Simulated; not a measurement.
A crystal relaxed with r2SCAN in a plane-wave code has space group P6_3/mmc (No. 194) and a = 2.776 Å, c = 4.783 Å.

```
atom  site       x       y       z
  Xx    2a  0.0000  0.0000  0.0000
   F    2c  0.3333  0.6667  0.2500
```

r2SCAN gives a direct gap of 10.19 eV at Γ. The HSE06 gap is direct at Γ: 11.54 eV. Meshes: r2SCAN 12×12×6, HSE06 9×9×4. r2SCAN's ε∞ is 2.0 along all three axes, to this precision.

Question: Which element is Xx?
A. Au
B. H
C. Li
D. Ag

Answer: C. Xx is Li: LiF in the NiAs structure. Li has 6 F at 2.00 Å; F has 6 Li at 2.00 Å.

No spin polarisation and no zero-point or thermal motion; the cell was built from a prototype and may be hypothetical.

The meshes of the hybrids are coarse, so their gaps aren't converged to the digits shown.

Time and hardware: 8 timed runs behind this (inputs of 4 atoms) needed 5.2 s to 3.9 min of wall time each (median 39 s), on 2 threads (processor not recorded). The program was a development build.
